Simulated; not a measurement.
Theory: DFT PBE, scalar-relativistic, plane waves, PAW. Settings: cutoff 420 eV, Γ-centred meshes spaced at most about 0.3 Å⁻¹, and about 0.25 Å⁻¹ or finer for metals (2π included), Gaussian smearing. No spin polarisation.

Temperature and zero-point effects are left out.

Question: Order these relaxed structures of Mo2C3 by energy, lowest first, with the energy over the lowest of them.
1.

```
Mo C
1.0
     5.42109    0.00000    0.00000
     0.00000    2.53940    2.59290
     0.00000   -2.53940    2.59290
Mo C
2 3
Direct
  0.00000 0.02871 0.49248
  0.00000 0.49248 0.02871
  0.25750 0.99304 0.99304
  0.74250 0.99304 0.99304
  0.50000 0.99286 0.99286
```

2.

```
Mo C
1.0
     2.57810    1.48847    5.08620
    -2.57810    1.48847    5.08620
     0.00000   -2.97694    5.08620
Mo C
4 6
Direct
  0.34402 0.34402 0.34402
  0.15599 0.15599 0.15599
  0.65599 0.65599 0.65599
  0.84401 0.84401 0.84401
  0.56505 0.93495 0.25000
  0.25000 0.56505 0.93495
  0.93495 0.25000 0.56505
  0.43495 0.06505 0.75000
  0.75000 0.43495 0.06505
  0.06505 0.75000 0.43495
```

Answer: 1 (0 meV/atom), 2 (149 meV/atom). Forms: cell 1 Amm2; cell 2 corundum type, R-3c. Counting C atoms around Mo (those within 1.25 times the shortest such distance or 1.15 times the sum of covalent radii): cell 1 has Mo 4; cell 2 has Mo 6. Cell 1 holds C–C units of three or more atoms (shortest 1.31 Å); in cell 2 the shortest C–C distance is 2.81 Å. Origin: cell 1, invented, then shaken at random and relaxed again; cell 2, invented. The lowest form computed isn't among them: it has space group P-3m1 (No. 164), 9.4 Å³/atom and lies 0.32 eV/atom below the best shown. Even the lowest of the cells shown lies +0.89 eV/atom against the elements.

Cells relaxed within their symmetry can be saddle points. Some types were kept out of the candidates beforehand, so the set may lack a known form.
